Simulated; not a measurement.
# B chain started as a strip of triangles: one chain at several levels of theory

How many channels does the B chain started as a strip of triangles carry, and how sure is the answer?

Main program and level: unnamed code; DFT PBE, plane waves, PAW; relaxation of a chain's period, in the first sound run; inputs show where later runs differ.

### 1. The structure

The cell holds 2 atoms: 2 B. Cell: a = 9.000 Å, b = 7.500 Å, c = 1.644 Å, α = 90.0°, β = 90.0°, γ = 90.0°. Vacuum lies along a and b. The structure's axis is c.

As a file:

```cif
data_structure
_symmetry_space_group_name_H-M 'P 1'
_symmetry_Int_Tables_number 1
_cell_length_a 9.0000
_cell_length_b 7.5000
_cell_length_c 1.6439
_cell_angle_alpha 90.000
_cell_angle_beta 90.000
_cell_angle_gamma 90.000
_cell_volume 110.96
loop_
_atom_site_label
_atom_site_type_symbol
_atom_site_fract_x
_atom_site_fract_y
_atom_site_fract_z
_atom_site_occupancy
B1 B 0.42197 0.50000 0.00000 1
B2 B 0.57803 0.50000 0.50000 1
```

### 2. The relaxed wire, level PBE, cutoff 420 eV

Band widths follow the bond lengths, so the chain is relaxed first. The atoms and the third cell vector are free; the box across stays fixed as vacuum. Moments are seeded so that a magnetic state can form if it lies lower. A Fermi-Dirac smearing is set since the result may be a metal. The pressure printed is a third of the stress's trace over the whole box, vacuum included; only the stress along the axis is relaxed.

The input, input.yaml:

```yaml
crystal:
  lattice:
    - [9.0, 0.0, 0.0]
    - [0.0, 7.5, 0.0]
    - [0.0, 0.0, 1.64388]
  atoms:
    - { symbol: B, position: [0.421973333, 0.5, 0.0], spin: 0.3 }
    - { symbol: B, position: [0.578026667, 0.5, 0.5], spin: 0.3 }
magnetization:
  spin_polarized: true
kpoints:
  mp_grid: { grid: [1, 1, 49] }
scf:
  occupations: { method: fermi_dirac, width: 0.05 }
hamiltonian:
  xc: pbe
relax:
  cell: { fix: [a, b, alpha, beta, gamma] }
  max_steps: 60
```

Started as:

```console
> dft run input.yaml --threads 4 --pin off --max-ram 8192MiB --backend cpu --events-out ev --progress --plain --runs-dir out
```

Numbers of over 12 decimals in the logs are rounded to 6 here.

What it wrote:

```text
Engine: dft, aarch64-unknown-linux-gnu
Pseudopotentials: kind: paw
Pseudopotential: B, paw, valence charge 3, recommended cutoff 420 eV (normal), B.paw
Functional definition: PBE
  parameter kappa = 0.804
  parameter beta = 0.066725
  exchange = pbe_x(kappa = kappa, mu = beta*pi^2/3)
  correlation = pbe_c(beta = beta)
Crystal: 2 atoms, lattice volume = 110.962 Å³
Basis set: ecut = 420 eV, 2187 PW (Γ), exchange–correlation on 128×108×24 points (8 copies of the dense FFT grid, shifted against one another)
Bands: 8, of which v1, the nominal top of the filled ones, is band 3 counted from 1 (2 counted from 0)
Symmetry: 8 space group operations
Space group: Pmma (ITA 51), of the structure as read, at distance tolerance 4.8e-5 Å
Magnetic group: BNS 51.289 (UNI 387), of the structure as read, at distance tolerance 4.8e-5 Å
k-points: 25 of 49
Non-local potential: B, projectors of the file, l = 0: 2, l = 1: 2, l = 2: 1
PAW form: soft (Blöchl's): semilocal exchange-correlation on the pseudo side does not see the compensation charge
PAW one-centre angular grid: B, 110 points (default); XC on 64 Gauss nodes
Initial density: superposition of atomic densities (neutral atoms: chi_scale 0, normalization atom)
Starting moments: Σ|m| = 0.6 μB on 2 of 2 sites
Initial wavefunctions: pseudopotential atomic-orbital guess
Functional: x = pbe(κ = 0.804, μ = 0.219515), c = pbe(β = 0.066725)
SCF iter   1: F=—  HF=-312.183816 eV  |F-HF|=—  |Δ(HF+E_count)|=         —  Δρ=2.69e-2 (↑1.99e-2 ↓2.69e-2)  dr2=3.99e0  dr2_m=4.39e-2  M=0.084 μB ∫|m|=0.084 μB  β_m=0.30  ethr=3.10e-3  ⟨swp⟩=6.6  Hψ=3355  notcnv=0
preconditioner: auto → LDOS  [metal: Δε(μ)=0.016 eV  Ē_g=12.370 eV  σ=0.050 eV  W_gap=0.08  n_scr=16 (ndim 8)  ℏωp=7.7 eV  f_vac=0.589  D(μ)=0.43/eV (n_scr^D=4)]
spin=Collinear: LDOS preconditioning applied to the charge; magnetization (m = ρ↑ − ρ↓) channel mixes plain (no charge-response kernel on spin).
SCF iter   2: F=—  HF=-311.060021 eV  |F-HF|=—  |Δ(HF+E_count)|=    1.12e0  Δρ=1.74e-2 (↑1.23e-2 ↓1.74e-2)  dr2=1.50e0  dr2_m=2.53e-2  M=0.048 μB ∫|m|=0.049 μB  β_m=0.30  ethr=3.10e-3  ⟨swp⟩=3.1  Hψ=1218  notcnv=0  defer=28
preconditioner: auto → none  [insulator: Δε(μ)=0.328 eV  Ē_g=12.258 eV  σ=0.050 eV  W_gap=0.52  n_scr=16 (ndim 8)  ℏωp=8.0 eV  f_vac=0.606  D(μ)=0.47/eV (n_scr^D=4)  ε∞_Penn≈1.4]
SCF iter   3: F=—  HF=-310.408102 eV  |F-HF|=—  |Δ(HF+E_count)|=   6.52e-1  Δρ=5.20e-3 (↑4.89e-3 ↓5.20e-3)  dr2=4.73e-2  dr2_m=1.27e-2  M=0.040 μB ∫|m|=0.041 μB  β_m=0.30  ethr=3.10e-3  ⟨swp⟩=4.2  Hψ=1073  notcnv=0  defer=28
SCF iter   4: F=—  HF=-310.426911 eV  |F-HF|=—  |Δ(HF+E_count)|=   1.88e-2  Δρ=2.99e-3 (↑2.39e-3 ↓2.99e-3)  dr2=4.21e-3  dr2_m=6.38e-3  M=0.038 μB ∫|m|=0.039 μB  β_m=0.30  ethr=7.88e-4  ⟨swp⟩=2.8  Hψ=885  notcnv=0  defer=30
SCF iter   5: F=—  HF=-310.432564 eV  |F-HF|=—  |Δ(HF+E_count)|=   5.65e-3  Δρ=1.92e-3 (↑1.92e-3 ↓1.88e-3)  dr2=7.48e-4  dr2_m=3.34e-3  M=0.034 μB ∫|m|=0.034 μB  β_m=0.30  ethr=7.01e-5  ⟨swp⟩=3.0  Hψ=828  notcnv=0  defer=29
SCF iter   6: F=—  HF=-310.436574 eV  |F-HF|=—  |Δ(HF+E_count)|=   4.01e-3  Δρ=1.35e-3 (↑1.31e-3 ↓1.35e-3)  dr2=1.89e-5  dr2_m=1.79e-3  M=0.029 μB ∫|m|=0.029 μB  β_m=0.30  ethr=1.25e-5  ⟨swp⟩=2.3  Hψ=680  notcnv=0  defer=29
SCF iter   7: F=—  HF=-310.437739 eV  |F-HF|=—  |Δ(HF+E_count)|=   1.17e-3  Δρ=9.95e-4 (↑9.95e-4 ↓9.81e-4)  dr2=3.45e-6  dr2_m=9.92e-4  M=0.024 μB ∫|m|=0.025 μB  β_m=0.30  ethr=3.15e-7  ⟨swp⟩=2.3  Hψ=676  notcnv=0  defer=29
Mixer restart at iter 7: flushing history
spin-set hold released at iteration 7 (site moments contracting): the magnetisation degrees of freedom join the quasi-Newton model from the next iteration; the mixer history was flushed
SCF iter   8: F=—  HF=-310.438384 eV  |F-HF|=—  |Δ(HF+E_count)|=   6.44e-4  Δρ=7.48e-4 (↑7.48e-4 ↓7.41e-4)  dr2=1.20e-6  dr2_m=5.64e-4  M=0.020 μB ∫|m|=0.020 μB  β_m=0.65  ethr=5.75e-8  ⟨swp⟩=2.0  Hψ=527  notcnv=0  defer=29
SCF iter   9: F=—  HF=-310.439320 eV  |F-HF|=—  |Δ(HF+E_count)|=   9.36e-4  Δρ=7.84e-5 (↑7.84e-5 ↓7.64e-5)  dr2=4.83e-7  dr2_m=6.04e-6  M=0.003 μB ∫|m|=0.003 μB  β_m=0.82  ethr=2.01e-8  ⟨swp⟩=3.2  Hψ=782  notcnv=0  defer=29
SCF iter  10: F=—  HF=-310.439354 eV  |F-HF|=—  |Δ(HF+E_count)|=   3.46e-5  Δρ=2.47e-5 (↑2.47e-5 ↓2.47e-5)  dr2=7.47e-7  dr2_m=5.58e-7  M=0.001 μB ∫|m|=0.001 μB  β_m=0.88  ethr=8.05e-9  ⟨swp⟩=3.5  Hψ=676  notcnv=0  defer=29
SCF iter  11: F=—  HF=-310.439356 eV  |F-HF|=—  |Δ(HF+E_count)|=   1.57e-6  Δρ=9.29e-6 (↑9.29e-6 ↓8.40e-6)  dr2=5.70e-7  dr2_m=3.05e-8  M=0.000 μB ∫|m|=0.000 μB  β_m=0.73  ethr=8.05e-9  ⟨swp⟩=2.3  Hψ=555  notcnv=0  defer=29
SCF iter  12: F=—  HF=-310.439356 eV  |F-HF|=—  |Δ(HF+E_count)|=   1.28e-7  Δρ=1.60e-6 (↑1.48e-6 ↓1.60e-6)  dr2=1.37e-10  dr2_m=2.40e-9  M=0.000 μB ∫|m|=0.000 μB  β_m=0.86  ethr=1.67e-9  ⟨swp⟩=2.9  Hψ=1348  notcnv=0
SCF iter  13: F=—  HF=-310.439356 eV  |F-HF|=—  |Δ(HF+E_count)|=   8.03e-9  Δρ=3.31e-7 (↑3.20e-7 ↓3.31e-7)  dr2=3.94e-11  dr2_m=1.03e-10  M=0.000 μB ∫|m|=0.000 μB  β_m=0.90  ethr=2.28e-12  ⟨swp⟩=3.4  Hψ=914  notcnv=0
SCF iter  14: F=-310.439356 eV  HF=-310.439356 eV  |F-HF|=6.48e-12  |Δ(HF+E_count)|=  3.20e-10  Δρ=7.77e-8 (↑7.77e-8 ↓5.93e-8)  dr2=4.33e-12  dr2_m=4.25e-12  M=-0.000 μB ∫|m|=0.000 μB  ethr=1.00e-12  ⟨swp⟩=2.8  Hψ=795  notcnv=0
WARN: the starting moments were not kept: the SCF closed with an absolute magnetisation of 2.5e-6 μB, where they sum to 0.6 μB in size (2 sites). That is at most 0.1 of that sum. Measured as dr2_m measures the in/out step, that magnetisation stands 1.1e-12 eV from none, at or under the dr2_threshold of 1.0e-7 eV: it is no larger than a step whose dr2_m would equal this threshold. The system may hold no moment; this S [...]
SCF 1 converged in 14 iterations: F = -310.439356 eV  dr2 = 4.33e-12
  greatest PAW one-centre occupation: 0.561 electrons in one spin orbital (limit 2), on the B atom at site 1 (counted from 0), in its partial waves of l = 0
relax step   1: F+E_penalty+E_count = -310.43935574 eV  Δ(F+E_penalty+E_count) = +0.000e0 eV  max|allowed force component| = 1.278e0 eV/Å  Δτ_max = 0.0000 Å  P = -0.031 GPa  Ω = 110.962 Å³  fix = [a, b, alpha, beta, gamma]  reactions: a +2.553, b +0.040 GPa  (14 SCF iters, dr2 threshold 1.00e-7 eV, accepted)
Crystal: 2 atoms, lattice volume = 109.649 Å³
Basis set: ecut = 420 eV, 2159 PW (Γ), exchange–correlation on 128×108×24 points (8 copies of the dense FFT grid, shifted against one another)
Initial density: handed on by an earlier stage of this run
Starting moments: Σ|m| = 0.6 μB on 2 of 2 sites; this step starts from the density that it was given
[...]
SCF iter   4: F=—  HF=-310.515462 eV  |F-HF|=—  |Δ(HF+E_count)|=   3.16e-5  Δρ=5.07e-5 (↑4.22e-5 ↓5.07e-5)  dr2=3.13e-6  dr2_m=8.63e-7  M=0.001 μB ∫|m|=0.001 μB  β_m=0.76  ethr=3.80e-6  ⟨swp⟩=1.9  Hψ=496  notcnv=0
SCF iter   5: F=—  HF=-310.515466 eV  |F-HF|=—  |Δ(HF+E_count)|=   3.36e-6  Δρ=1.45e-5 (↑1.31e-5 ↓1.45e-5)  dr2=4.56e-7  dr2_m=1.08e-7  M=0.000 μB ∫|m|=0.000 μB  β_m=0.74  ethr=3.33e-9  ⟨swp⟩=5.1  Hψ=1195  notcnv=0
iter 6 did not close the SCF: its close was put off for a magnetic moment that had not settled (scf_convergence_deferred on its scf_iter line)
SCF iter   6: F=-310.515466 eV  HF=-310.515466 eV  |F-HF|=7.60e-8  |Δ(HF+E_count)|=   6.16e-8  Δρ=6.53e-6 (↑6.30e-6 ↓6.53e-6)  dr2=5.10e-9  dr2_m=3.92e-8  M=0.000 μB ∫|m|=0.000 μB  β_m=0.87  ethr=3.33e-9  ⟨swp⟩=4.1  Hψ=1067  notcnv=0
iter 7 did not close the SCF: its close was put off for a magnetic moment that had not settled (scf_convergence_deferred on its scf_iter line)
SCF iter   7: F=-310.515466 eV  HF=-310.515466 eV  |F-HF|=7.52e-9  |Δ(HF+E_count)|=   1.21e-7  Δρ=2.05e-6 (↑2.01e-6 ↓2.05e-6)  dr2=6.30e-11  dr2_m=4.09e-9  M=0.000 μB ∫|m|=0.000 μB  β_m=0.93  ethr=8.49e-11  ⟨swp⟩=1.6  Hψ=1262  notcnv=0
iter 8 did not close the SCF: its close was put off for a magnetic moment that had not settled (scf_convergence_deferred on its scf_iter line)
SCF iter   8: F=-310.515466 eV  HF=-310.515466 eV  |F-HF|=7.24e-11  |Δ(HF+E_count)|=   1.35e-8  Δρ=2.25e-7 (↑2.00e-7 ↓2.25e-7)  dr2=2.81e-12  dr2_m=4.39e-11  M=0.000 μB ∫|m|=0.000 μB  β_m=0.97  ethr=1.05e-12  ⟨swp⟩=1.0  Hψ=1324  notcnv=0
SCF iter   9: F=-310.515466 eV  HF=-310.515466 eV  |F-HF|=5.68e-13  |Δ(HF+E_count)|=  1.23e-10  Δρ=2.07e-8 (↑2.07e-8 ↓1.63e-8)  dr2=2.32e-14  dr2_m=3.35e-13  M=0.000 μB ∫|m|=0.000 μB  ethr=1.00e-12  ⟨swp⟩=1.0  Hψ=1154  notcnv=0
the starting moments were not kept: the SCF closed with an absolute magnetisation of 3.9e-7 μB, where they sum to 0.6 μB in size (2 sites). That is at most 0.1 of that sum. Measured as dr2_m measures the in/out step, that magnetisation stands 4.4e-14 eV from none, at or under the dr2_threshold of 2.0e-7 eV: it is no larger than a step whose dr2_m would equal this threshold.
SCF 3 converged in 9 iterations: F = -310.515466 eV  dr2 = 2.32e-14
  greatest PAW one-centre occupation: 0.567 electrons in one spin orbital (limit 2), on the B atom at site 1 (counted from 0), in its partial waves of l = 0
relax step   3: F+E_penalty+E_count = -310.51546581 eV  Δ(F+E_penalty+E_count) = -2.773e-2 eV  max|allowed force component| = 5.720e-2 eV/Å  Δτ_max = 0.0303 Å  P = -0.004 GPa  Ω = 108.516 Å³  energy of the carried Pulay correction = +7.469e-4 eV  fix = [a, b, alpha, beta, gamma]  reactions: a -0.164, b +0.052 GPa  (9 SCF iters, dr2 threshold 2.00e-7 eV, accepted)
[...]
relax step   4: F+E_penalty+E_count = -310.51558908 eV  Δ(F+E_penalty+E_count) = -1.233e-4 eV  max|allowed force component| = 9.690e-3 eV/Å  Δτ_max = 0.0019 Å  P = -0.007 GPa  Ω = 108.602 Å³  energy of the carried Pulay correction = +7.202e-4 eV  fix = [a, b, alpha, beta, gamma]  reactions: a -0.059, b +0.051 GPa  (7 SCF iters, dr2 threshold 2.00e-7 eV, accepted)
Initial wavefunctions: pseudopotential atomic-orbital guess (no wavefunctions were taken with the density)
iter 1 solved again at ethr=5.13e-7 eV; its pass at ethr=3.10e-3 eV (dr2=3.08e-5 eV) is discarded
SCF iter   1: F=—  HF=-310.514924 eV  |F-HF|=—  |Δ(HF+E_count)|=         —  Δρ=2.03e-5 (↑2.03e-5 ↓2.03e-5)  dr2=1.72e-7  dr2_m=1.18e-11  M=-0.000 μB ∫|m|=0.000 μB  β_m=0.30  ethr=5.13e-7  ⟨swp⟩=3.3  Hψ=4362  notcnv=0
preconditioner: auto → none  [insulator: Δε(μ)=0.444 eV  Ē_g=12.419 eV  σ=0.050 eV  W_gap=0.53  n_scr=16 (ndim 8)  ℏωp=8.7 eV  f_vac=0.651  D(μ)=0.45/eV (n_scr^D=4)  ε∞_Penn≈1.5]
SCF iter   2: F=—  HF=-310.514925 eV  |F-HF|=—  |Δ(HF+E_count)|=   1.52e-7  Δρ=1.43e-5 (↑1.43e-5 ↓1.43e-5)  dr2=8.56e-8  dr2_m=8.30e-12  M=-0.000 μB ∫|m|=0.000 μB  β_m=0.65  ethr=2.86e-9  ⟨swp⟩=2.3  Hψ=512  notcnv=0
SCF iter   3: F=—  HF=-310.514925 eV  |F-HF|=—  |Δ(HF+E_count)|=   3.93e-7  Δρ=3.03e-7 (↑3.03e-7 ↓2.93e-7)  dr2=4.13e-10  dr2_m=9.52e-13  M=-0.000 μB ∫|m|=0.000 μB  β_m=0.59  ethr=1.43e-9  ⟨swp⟩=2.7  Hψ=554  notcnv=0
SCF iter   4: F=-310.514925 eV  HF=-310.514925 eV  |F-HF|=1.17e-11  |Δ(HF+E_count)|=  9.38e-10  Δρ=1.00e-7 (↑1.00e-7 ↓9.22e-8)  dr2=1.43e-11  dr2_m=5.43e-13  M=-0.000 μB ∫|m|=0.000 μB  ethr=1.00e-12  ⟨swp⟩=4.7  Hψ=1650  notcnv=0
the starting moments were not kept: the SCF closed with an absolute magnetisation of 1.1e-6 μB, where they sum to 0.6 μB in size (2 sites). That is at most 0.1 of that sum. Measured as dr2_m measures the in/out step, that magnetisation stands 3.6e-13 eV from none, at or under the dr2_threshold of 2.0e-11 eV: it is no larger than a step whose dr2_m would equal this threshold.
SCF 5 converged in 4 iterations: F = -310.514925 eV  dr2 = 1.43e-11
relax step   5: F+E_penalty+E_count = -310.51492493 eV  Δ(F+E_penalty+E_count) = +6.641e-4 eV  max|allowed force component| = 9.543e-3 eV/Å  Δτ_max = 0.0000 Å  P = -0.016 GPa  Ω = 108.602 Å³  fix = [a, b, alpha, beta, gamma]  reactions: a -0.060, b +0.037 GPa  stress off target by 2.62e-2 GPa on what of the cell is left free  SCF on the basis re-selected at this cell (its energy is not comparable with the rows above)  (4 SCF iters)
basis re-selected at this cell: Δ(F+E_penalty+E_count) = +6.641e-4 eV, ΔP = -0.009 GPa vs the last step (what re-selecting the basis moved, of the pressure what is left beyond the Pulay correction that the steps carried, after the strain that the cell walked since its last selection, with what the two solves' SCF thresholds leave and, on support functions, any second-order correction that the steps lacked; it is no m [...]
SCF converged after 4 iterations
Magnetization: -0.0000 μB (3.0000 up, 3.0000 down)
Absolute magnetization: 0.0000 μB (∫|ρ↑−ρ↓|, with the PAW one-centre terms)
Spin contamination: 0.0000 ħ² per cell (⟨S²⟩ above its minimum at these occupations)
Per-site moments (μB) at R_I (Å): [(-1.4708355202122994e-7, 0.663681), (-1.4708355201220388e-7, 0.663681)]
Free energy (F): -310.514925 eV
Harris-Foulkes:  -310.514925 eV  (|F-HF|=1.17e-11)
Internal energy: -310.511556 eV  (E = F + TS)
E sigma→0 (E₀):  -310.513241 eV
Entropy (-TS):   -0.003368 eV (-1.684 meV/atom)
Fermi energy:    -3.366830 eV
--- Per-component energies (eV) ---
  E_band       = -54.616293
  E_kinetic    = 94.320528
  E_local      = -537.453697  (includes V_loc(G=0)·N_el)
  E_nonlocal   = 24.672812
  E_hartree    = 221.337483
  E_xc         = -62.191328
  E_vxc        = -73.306400  (∫ρ·V_xc dr)
  E_paw        = -157.376265  (= ΣΔE_a)
  E_vpaw       = -5.524457  (= ΣTr[D̂ρ^β])
  E_aug_tail   = -0.000006  (compensation charges beyond the density's cutoff)
  E_ewald      = 106.178917
  E_smearing   = -0.003368  (= −TS)
  E_closure    = 0.000000  (closes the sum)
  Σ components = -310.514925   (vs F -310.514925, Δ=0.00e0)
--- Forces (eV/Å), atoms counted from 1 ---
  atom   1  B      0.00954315     0.00000000     0.00000000
  atom   2  B     -0.00954315     0.00000000     0.00000000
  max |Σ_I F_I| component: 1.73e-18 eV/Å
--- Stress (GPa, compression-positive) ---
       -0.059647       0.000000       0.000000
        0.000000       0.036659       0.000000
        0.000000       0.000000      -0.026191
  P = ⅓ Tr σ = -0.0164 GPa (-0.164 kbar)
--- Relaxed structure (4 steps of the walk, 4 accepted, 1 SCFs on fresh bases) ---
  F+E_penalty+E_count = -310.51492493 eV   max|allowed force component| = 9.543e-3 eV/Å   (the final SCF, on the basis selected at the relaxed cell)
  cell:  # Å, volume = 108.6024 Å³
    - [9.0, 0.0, 0.0]
    - [0.0, 7.5, 0.0]
    - [0.0, 0.0, 1.608924]
  atoms:
    - { symbol: B, position: [0.417167, 0.5, 0.0] }
    - { symbol: B, position: [0.582833, 0.5, 0.5] }
```

Run time: 5.6 s. Hardware: 4 threads of Arm Neoverse V1, shared host; peak memory 0.35 GiB; 20 s of CPU time.

Step by step:

| step | energy less that of the first step (eV) | largest force component (eV/Å) | pressure (GPa) | volume (Å³) |
| --- | --- | --- | --- | --- |
| 1 | 0.0000 | 1.2784 | -0.03 | 110.96 |
| 2 | -0.0484 | 0.8673 | 0.21 | 109.65 |
| 3 | -0.0761 | 0.0572 | 0.00 | 108.52 |
| 4 | -0.0762 | 0.0097 | -0.01 | 108.60 |
| 5* | -0.0756 | 0.0095 | -0.02 | 108.60 |

Relaxation steps marked * repeat the geometry before them on a plane-wave basis chosen anew for their cell, so energy and pressure can jump there.

The run keeps the 8 symmetry operations that it works with, so distortions that break them were not tested.

| cell as run | before | after | change |
| --- | --- | --- | --- |
| c (Å) | 1.644 | 1.609 | -2.1 % |

The atoms that moved most (Å, along periodic axes as changes of fractional coordinates times the final cell, across vacuum about the mean position):

| atom | dx | dy | dz | length |
| --- | --- | --- | --- | --- |
| B1 | -0.043 | 0.000 | 0.000 | 0.043 |
| B2 | 0.043 | 0.000 | 0.000 | 0.043 |

The relaxed structure:

```xyz
2
Lattice="9.0000 0.0000 0.0000 0.0000 7.5000 0.0000 0.0000 0.0000 1.6089" Properties=species:S:1:pos:R:3
B     3.7545    3.7500    0.0000
B     5.2455    3.7500    0.8045
```

This step gave:

```
energy at zero smearing    : -310.5132 eV
cell length along the wire : 1.609 Å
```

The cell's length comes to 1.609 Å with no moment.

(Part 1 of 3 ends here.)

[Logs are printed without paths, hosts, clocks, repeated set-up lines and the standing remarks that a program may print on its own settings, such as how far it seeks lower states.]

[Hosts, paths, dates, database ids (printed as entryN), source tags and the programs' standing remarks are cut or masked in the printed files.]
